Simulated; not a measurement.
# Competing defect configurations in rocksalt MgO, charge +2

Calculated with an electronic-structure code (density functional theory, PAW, plane waves); no spin–orbit coupling unless a column names it. Supercell O32Mg33, charge +2, a = 8.429 Å, b = 8.429 Å, c = 8.429 Å, α = 90.00°, β = 90.00°, γ = 90.00°, the single k point (¼, ¼, ¼) without its symmetry partners. All starts hold the same atoms, so total energies compare directly. Each was relaxed with PBEsol in a fixed cell; other functionals are single points on PBEsol atoms.

Starts (places in fractions of the cell):
- start 1: Mg started at a second open point at (0.125, 0.375, 0.375)
- start 2: Mg started in the widest void at (0.375, 0.375, 0.375)
- start 3: Mg started on an O site and O started in the widest void, 1.82 Å apart on the ideal sites at (0.250, 0.500, 0.500; 0.125, 0.375, 0.375)

Q: Which start is likely to end lowest, and by about how much?

A: All starts ended in one structure, by their energies and neighbours.

```csv
start,PBEsol energy above the lowest (eV),HSE06 energy above the lowest (eV),"moment (μB; PBEsol, HSE06)",nearest atoms at the end (Å)
start 1,0.00,0.00,0 (no spin),"O 1.84, O 1.84, O 1.84, O 1.84"
start 2,0.00,0.00,0 (no spin),"O 1.84, O 1.84, O 1.84, O 1.84"
start 3,0.00,0.00,0 (no spin),"O 1.84, O 1.84, O 1.84, O 1.84"
```

In start 3 an atom moved over 1.2 Å, so the end is another structure than the start's name says.

Nearest atoms count from the first placed atom, else from the first vacant site. Each end is a point of small forces, not tested as a minimum, and a lower structure may exist that no start reached.

Wall times with 65 atoms in the input: PBEsol relaxation (3 runs), 17 to 75 s each; HSE06 single point (3 runs), 70 s to 3.5 min each. They ran on 8 threads of various AMD EPYC, Arm Neoverse and Intel Xeon processors. Launch command: `dft run in.yaml --threads 8 --pin off --max-ram 13300MiB --runs-dir r --events-out ev --progress --plain`. The times give a sense of scale, and aren't a controlled comparison. The hosts were shared with other jobs. The program was a development build.
